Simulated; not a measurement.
The calculation used DFT PBE, scalar-relativistic, plane waves, PAW. Settings: cutoff 420 eV, Γ-centred meshes spaced at most about 0.3 Å⁻¹, and about 0.25 Å⁻¹ or finer for metals (2π included), Gaussian smearing. No spin polarisation.

All energies are static (0 K, no zero-point motion).

Compare these two cells of CaZnC2N2, each relaxed at this level.

1.

```
CELL_PARAMETERS angstrom
1.81741 1.04928 8.68014
-1.81741 1.04928 8.68014
0.00000 -2.09856 8.68014
ATOMIC_POSITIONS crystal
Ca 0.50000 0.50000 0.50000
Zn 0.00000 0.00000 0.00000
C 0.07058 0.07058 0.07058
C 0.92941 0.92941 0.92941
N 0.11714 0.11714 0.11714
N 0.88287 0.88287 0.88287
```

2.

```
CELL_PARAMETERS angstrom
1.78185 1.02875 9.27376
-1.78185 1.02875 9.27376
0.00000 -2.05750 9.27376
ATOMIC_POSITIONS crystal
Ca 0.00000 0.00000 0.00000
Zn 0.50000 0.50000 0.50000
C 0.39003 0.39003 0.39003
C 0.60997 0.60997 0.60997
N 0.43291 0.43291 0.43291
N 0.56709 0.56709 0.56709
```

**Question.** Which would you expect to be lower, and how large is the difference?

**Answer.** Cell 1 is lower, by 249 meV/atom. Cell 1 has space group R-3m (No. 166), 16.6 Å³/atom and no gap on its mesh; cell 2 has space group R-3m (No. 166), 17.0 Å³/atom and no gap. The shortest distance is 1.21 Å (C–N) in cell 1 and 1.19 Å (C–N) in cell 2. In cell 1, Ca has 6 N at 2.46 Å; around Zn lie 2 C at 1.84 Å; C is surrounded by 1 N at 1.21 Å and 1 Zn at 1.84 Å; N has 1 C at 1.21 Å and 3 Ca at 2.46 Å. In cell 2, around Ca lie 6 C at 2.59 Å; Zn has 2 N at 1.87 Å; C is surrounded by 1 N at 1.19 Å and 3 Ca at 2.59 Å; N has 1 C at 1.19 Å and 1 Zn at 1.87 Å. Both come from invented guesses.

A magnetic state wasn't ruled out in cells without spin, among them R-3m at 16.6 Å³/atom, R-3m at 17.0 Å³/atom. Cells relaxed within their symmetry can be saddle points.
